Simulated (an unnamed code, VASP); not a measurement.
# One calculation of BAs, two programs

```xyz
2
Lattice="3.1950 0.0000 0.0000 0.0000 3.1950 0.0000 0.0000 0.0000 3.1950" Properties=species:S:1:pos:R:3 pbc="T T T"
B     0.0000    0.0000    0.0000
As    1.5975    1.5975    1.5975
```

Change from the starting cell: species swapped into the SmAg type (Pm-3m, No. 221).

Alike in both runs: task relaxation of cell and atoms; functional PBE; k mesh 6 × 6 × 6; occupations gaussian, width 0.1 eV; no spin polarisation.

|  | VASP | unnamed code |
| --- | --- | --- |
| version | VASP 6.6.1 | unnamed code |
| potentials or method | VASP PAW PBE potentials, release 64 (B, As) | scalar-relativistic, plane waves, PAW |
| plane-wave cutoff (eV) | 600 | 420 |
| valence electrons in the cell | 8 | 18 |

```tsv
	VASP	unnamed code	unnamed code less VASP
gap on the k mesh at the Fermi level, each at its own relaxed structure (eV)	none	none	-
relaxed volume (Å³/atom)	12.84	12.80	-0.046
relaxed cell length with the largest relative difference (Å)	2.950	2.947	-0.0035
energy change over the relaxation (meV/atom)	-212	-213	-1.1
```

A gap of «none» marks a metal or a gap that the smearing closes. The two sets of potentials don't hold the same shells in valence.

Caveats: the volume moved by over 15 % (VASP); the bands computed are all filled at some k points, so no gap is given.

How long it took:

|  | VASP | unnamed code |
| --- | --- | --- |
| wall time | not given | 2.4 s |
| run on | 1 core | 1 thread |
| processor | AMD EPYC 9R45 (Zen 5) | Intel Xeon 6975P-C (Granite Rapids) |
| launch command | `mpirun -np 1 vasp_std > vasp.out` | `dft run input.yaml --threads 1 --pin off --max-ram 2048MiB --backend cpu --events-out ev --progress --plain --runs-dir out` |

Each time is that of a single run on a shared host, so it is rough. The unnamed code's time covers its whole relaxation, of 5 steps. The unnamed code was a development build. These times show the scale of the cost.
